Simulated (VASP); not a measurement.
BiTeI: single point with PBE

The system is BiTeI.

```
Bi Te I
1.0
     4.33920    0.00000    0.00000
    -2.16960    3.75786    0.00000
     0.00000    0.00000    6.85400
Bi Te I
1 1 1
Direct
  0.00000 0.00000 0.91995
  0.66667 0.33333 0.66639
  0.33333 0.66667 0.23296
```

The cell was built by a generator and needn't be a form met in nature.

```json
{"Program": "VASP 6.6.1", "Task": "single point", "Functional": "PBE", "Potentials or basis": "VASP PAW PBE potentials, release 64 (Bi_d, Te, I)", "Cutoff": "400 eV", "k mesh": "10 × 10 × 6", "Occupations": "gaussian, width 0.01 eV", "Spin": "non-collinear spin, zero start, spin-orbit coupling", "Starting moments": "[[0.0, 0.0, 0.0], [0.0, 0.0, 0.0], [0.0, 0.0, 0.0]] μB"}
```

```yaml
Pressure: 1.7 GPa
Largest_force: 0.004 eV/Å
Net_moment: 0.00 μB per cell
Valence_electrons_inside_the_program's_atomic_spheres: Bi 12.67; Te 3.34; I 4.28
```

Forces on the atoms (eV/Å):
```
Bi   0.000  0.000  0.004
Te   0.000  0.000 -0.004
I    0.000  0.000 -0.001
```

Stress tensor (GPa, compression positive):
```
1.76 0.00 0.00
0.00 1.76 0.00
0.00 0.00 1.52
```

Moments on the atoms (μB; x, y, z):
```
Bi  0.00 0.00 0.00
Te  0.00 0.00 0.00
I   0.00 0.00 0.00
```

Wall time 8.3 min on 1 thread of Intel(R) Xeon(R) 6975P-C (Granite Rapids), with other jobs on the host, peak memory 0.71 GiB.

Caveat: this functional lacks dispersion, which binds the layers, so the pressure and a relaxed spacing across them are unreliable.
